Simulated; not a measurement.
GdB2 (AlB2-type structure)

Method: PBE with spin–orbit coupling; two-component spinors; PAW, 420 eV, Γ-centred 12×12×8 mesh, 0.05 eV Gaussian smearing; PAW files: the program's generated set soft_2.

```yaml
crystal:
  lattice:
    - [3.29766, 0.00000, 0.00000]
    - [-1.64883, 2.85585, 0.00000]
    - [0.00000, 0.00000, 3.94331]
  atoms:
    - { symbol: Gd, position: [0.00000, 0.00000, 0.00000] }
    - { symbol: B, position: [0.33333, 0.66667, 0.50000] }
    - { symbol: B, position: [0.66667, 0.33333, 0.50000] }
```

The compound is reported in the structure type of the start.

Magnetic state: ferromagnetic, site spin moments Gd 6.66 μB, along [001] (Cartesian), which lowers the symmetry.

The run above is the reference. The same cell was run again with other input settings; several of them aren't fit for production, so the rows show the settings' effect and aren't properties of the material.

| keys changed | outcome | ΔE (meV/atom) | P (GPa) | gap on the mesh (eV) | cell moment (μB) | largest force component (eV/Å) | SCF iterations | rough core-seconds | new warnings |
| --- | --- | --- | --- | --- | --- | --- | --- | --- | --- |
| none (reference) | converged | 0.0 | 0.0 | metal | 7.13 | 0.000 | – | – | – |
| kpoints.mp_grid.grid: [12, 12, 8] → [15, 15, 10] | converged | -0.5 | -0.3 | metal | 7.20 | 0.000 | 14 | 160 | – |
| scf.initial_density.chi_scale: 0.1; scf.n_extra_bands: 16 | converged | 0.0 | 0.0 | metal | 7.13 | 0.000 | 12 | 60 | – |
| scf.lower_state_search: "full" | converged | 0.0 | 0.0 | metal | 7.13 | 0.000 | 14 | 100 | stability check not made |

These changes also left energy (to 0.1 meV/atom), pressure, gap, moment and forces as in the reference: scf.n_extra_bands: 4 | scf.convergence.dr2_threshold: 1e-08; scf.mixing.preconditioner: "local_kerker" | scf.mixing.preconditioner: "local_kerker".

ΔE is the energy with the smearing extrapolated to zero. It is left out where the change alters the Hamiltonian or the spin treatment. The varied runs start from atomic densities (corrected by the program's trained start where that serves), with the default search for lower states unless a row changes it, while the reference went on from a saved state, so a magnet may end in another state whatever the setting.

Question: What happens with these changes: basis.ecutwfc: 420 → "550 eV"; scf.occupations.width: 0.05 → null; scf.occupations.method: "gaussian" → "tetrahedron"?

Answer: outcome converged, ΔE (meV/atom) -2.3, P (GPa) -0.1, gap on the mesh (eV) metal, cell moment (μB) 7.19, largest force component (eV/Å) 0.000, SCF iterations 14, rough core-seconds 130, new warnings band table not solved further; tetrahedron derivatives may miss energy slope.

Question: What happens with these changes: hamiltonian.dispersion: "d3bj"?

Answer: outcome converged, P (GPa) -4.8, gap on the mesh (eV) metal, cell moment (μB) 7.13, largest force component (eV/Å) 0.000, SCF iterations 14, rough core-seconds 90.

The pair part of a dispersion correction pulls inward (a three-body part mostly pushes out), and in metals and ionic crystals with large ions it often overbinds.

1 further run (cut off, refused for memory, with changed atoms or starts, or in doubt) is left out.

Of the reference: Without a U the 4f levels of Gd lie too near the Fermi level, so their share of the states there, and what hangs on it, is overstated. Site moments are of spin, integrated over Gaussian weights of 0.5 Å, which gives about a tenth less on f atoms than spheres do. Only parallel moments were tried, so the real magnetic order may be another.

Hardware used for the timed runs behind this: 4 threads of Arm Neoverse V1. The hosts were shared, and the program was a development build.
